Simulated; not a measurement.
Theory: DFT PBE, scalar-relativistic, plane waves, PAW. Settings: cutoff 420 eV, Γ-centred meshes spaced at most about 0.3 Å⁻¹, and about 0.25 Å⁻¹ or finer for metals (2π included), Gaussian smearing. No spin polarisation.

Temperature and zero-point effects are left out.

Question: Order these relaxed structures of Bi2Pd3Br by energy, lowest first, with the energy over the lowest of them.
A.

```
CELL_PARAMETERS angstrom
3.69236 0.00000 0.00000
0.00000 3.69236 0.00000
0.00000 0.00000 10.69152
ATOMIC_POSITIONS crystal
Bi 0.50000 0.50000 0.65787
Bi 0.50000 0.50000 0.34213
Pd 0.00000 0.00000 0.50000
Pd 0.00000 0.00000 0.23319
Pd 0.00000 0.00000 0.76681
Br 0.00000 0.00000 0.00000
```

B.

```
CELL_PARAMETERS angstrom
10.06207 -1.85581 0.00000
10.06207 1.85581 0.00000
-0.28229 0.00000 7.54968
ATOMIC_POSITIONS crystal
Bi 0.45377 0.45377 0.77995
Bi 0.46009 0.46009 0.30012
Bi 0.63514 0.63514 0.72432
Bi 0.61409 0.61409 0.20711
Pd 0.05056 0.05056 0.93787
Pd 0.03810 0.03810 0.55534
Pd 0.17550 0.17550 0.43980
Pd 0.19026 0.19026 0.02224
Pd 0.89877 0.89877 0.51743
Pd 0.91371 0.91371 0.04513
Br 0.77392 0.77392 0.48486
Br 0.78614 0.78614 0.98584
```

Answer: B (0 meV/atom), A (40 meV/atom). Forms: B Cm; A P4/mmm. Counting Bi or Pd atoms around Br (for each partner element, those within 1.25 times its shortest distance or 1.15 times the sum of covalent radii, where it is the nearest in units of that sum or under 1.3; a plus sign parts groups by distance over the sum of covalent radii; a slash parts the counts of unlike sites): B has Br 3/3+2; A has Br 2. Origin: A, invented; B, invented, then shaken at random and relaxed again.

These runs have no spin–orbit coupling, which can matter for Bi. A magnetic state wasn't ruled out in cells without spin, among them P4/mmm. Cells relaxed within their symmetry can be saddle points. Some candidate types were left out of the draw beforehand, so a known form may be missing.
